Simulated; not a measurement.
A crystal relaxed with r2SCAN in a plane-wave code has space group Fm-3m (No. 225) and a = 6.681 Å.

```json
{"atom": "Tl", "site": "4a", "x": "0.0000", "y": "0.0000", "z": "0.0000"}
{"atom": "Xx", "site": "4b", "x": "0.5000", "y": "0.0000", "z": "0.0000"}
```

r2SCAN gives a direct gap of 2.50 eV at L. With HSE06 the gap is 2.86 eV and direct, at L. Meshes: r2SCAN 6×6×6, HSE06 4×4×4. r2SCAN's ε∞ is 4.5 in all directions.

Question: Which element is Xx?
A. F
B. Br
C. Cl
D. I

Answer: B. Xx is Br: TlBr built on the rocksalt prototype. Around Tl lie 6 Br at 3.34 Å; around Br lie 6 Tl at 3.34 Å.

(Calculated; spin-unpolarised; the phase may be known or hypothetical.)

Spin-orbit coupling is left out; in compounds of Pb, Bi, Tl or Hg it can lower a gap by up to about 1 eV, split its edges or invert the bands.

The meshes of the hybrids are coarse, so their gaps aren't converged to the digits shown.

Timing: 8 timed runs behind this (inputs of 2 atoms) took 0.97 to 48 s of wall time each (median 7.3 s), on 2 threads of Arm Neoverse V1. The hosts were shared, so the times are rough. The program was a development build.
